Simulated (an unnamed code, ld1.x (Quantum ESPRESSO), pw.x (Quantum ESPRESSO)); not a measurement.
## Ir (Z = 77): does the RRKJ potential hold in the solid?

```
Element                 : Ir
Generator               : ld1.x (Quantum ESPRESSO) 7.5
Type                    : norm-conserving RRKJ (Kleinman–Bylander form)
Functional              : PBE
Relativity              : scalar-relativistic
Frozen core             : [Xe] 4f14
Valence charge          : 9
Reference configuration : 5d7 6s2 6p0
Partial waves           : 6p (bound, empty): rc 3.60 bohr; 5d (bound): rc 1.45 bohr; 6s (bound): rc 1.80 bohr
Local potential         : the s channel
Core correction         : none
```

Atomic tests: cutoffs needed: 70 Ry and 110 Ry (the cutoffs (Ry, on a coarse ladder) from which the occupation-weighted sum of valence levels, in a spherical-Bessel basis at the reference potential, stays within 10 and 1 mRy of its value at 400 Ry); ghost test: no extra level below or beside the all-electron valence levels (p, d, s, f tested) (spherical-Bessel basis up to 400 Ry, 20 bohr box); largest excitation error: +48 meV (all-electron minus pseudo) for 5d7 6s0 6p0, out of 7 test configurations.

Crystal test: bcc Ir in pw.x 7.5, no spin, 15³ k-points, Fermi–Dirac smearing 0.01 Ry, cutoffs 135/540 Ry. The reference is all-electron LAPW (unnamed code) with the same functional, mesh and smearing; V0 and B0 come from Birch–Murnaghan fits to the pressures at five volumes. Errors are pseudo minus all-electron; Δ is the rms difference of the E(V) curves that follow from these fits, minima aligned, over ±6 % about the mean V0. Mesh and smearing are coarse, so the numbers serve the comparison and aren't converged zero-temperature values; the lattice is a test structure that the element need not adopt.

All-electron: a0 = 3.113 Å (V0 = 15.09 Å³/atom), B0 = 303.1 GPa.

Question: How far does the potential miss the all-electron equation of state?

Answer: mean pressure error (GPa): +5.34; a0 (Å): 3.131; a0 error (%): +0.58; B0 error (%): -1.6; Δ (meV/atom): 17.4. The largest radius (3.60 bohr) exceeds half the bond length (2.55 bohr), so the spheres overlap, which is one possible source of error among others. This is a poor potential for the solid. The logarithmic derivative shows an extra or strongly shifted pseudo pole above the reference energy (s near 1.52 Ry).

| V (Å³/atom) | P all-electron (GPa) | P pseudo (GPa) |
| --- | --- | --- |
| 14.401 | 15.87 | 22.39 |
| 14.780 | 6.56 | 12.42 |
| 15.159 | -1.43 | 3.84 |
| 15.538 | -8.29 | -3.54 |
| 15.917 | -14.17 | -9.87 |

Question: At the middle volume, how do free energy and pressure move when the wave cutoff is lowered (ecutrho kept at four times it)?

Answer:

| cutoff (Ry) | shift of F (meV/atom) | shift of P (GPa) |
| --- | --- | --- |
| 61 | +351.1 | -14.36 |
| 81 | +28.4 | -1.75 |
| 108 | +9.4 | -0.31 |

The run at the middle volume (120 k-points, 8 iterations) took about 48 s on one core of a shared host (Neoverse-V1, 32 threads, 247 GiB, load 11).
